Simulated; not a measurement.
All numbers below come from an electronic-structure code, DFT PBE, scalar-relativistic, plane waves, PAW. Settings: cutoff 420 eV, Γ-centred meshes spaced at most about 0.3 Å⁻¹ (2π included), Gaussian smearing. No spin polarisation in the final relaxations.

All energies are static (0 K, no zero-point motion).

Two forms of SnPbSe2 were relaxed alike.

A.

```
Sn Pb Se
1.0
     4.38134    0.00000    0.00000
     0.00000    4.33619    0.00000
    -0.06012    0.00000    6.19257
Sn Pb Se
1 1 2
Direct
  0.47595 0.50000 0.51661
  0.99307 0.00000 0.00754
  0.02800 0.00000 0.49742
  0.50297 0.50000 0.97842
```

B.

```
Sn Pb Se
1.0
     4.38824    0.00000    0.00000
     0.00000    2.15939    6.09085
     0.00000   -2.15939    6.09085
Sn Pb Se
1 1 2
Direct
  0.50000 0.63338 0.63338
  0.00000 0.37349 0.37349
  0.00000 0.13748 0.13748
  0.50000 0.85566 0.85566
```

Question: Which is lower in energy, and by how much?

Answer: A is lower, by 27 meV/atom. A has Sn and Pb ordered on rock salt sites, space group Pm (No. 6), 29.4 Å³/atom and a gap of 0.19 eV on its mesh; B has space group Amm2 (No. 38), 28.9 Å³/atom and a gap of 0.52 eV. Counting Se atoms around Pb and Sn (those within 1.25 times the shortest such distance or 1.15 times the sum of covalent radii; a plus sign parts nearer from farther groups), A has Sn 3+3, Pb 6 and B has Sn 1+4, Pb 5. Both come from invented guesses.

Weakly bound directions are ill-defined at this level, which has no dispersion term (Amm2), and this can change margins and order among such cells. These runs have no spin–orbit coupling, which can matter for Pb. Kohn–Sham gaps at this level usually fall short of measured ones. The missing spin–orbit coupling can work the other way here. Cells relaxed within their symmetry can be saddle points.

Of two of the runs behind this (PBE cell relaxation; inputs of 4 atoms), the shorter needed 2 min of wall time and the longer 5.5 min, on one thread of Arm Neoverse V1 or Arm Neoverse V2. Launch command: `dft run input.yaml --threads 1 --pin off --max-ram 3072MiB --backend cpu --events-out ev --progress --plain --runs-dir out`. The hosts were shared with other jobs. The program was a development build.
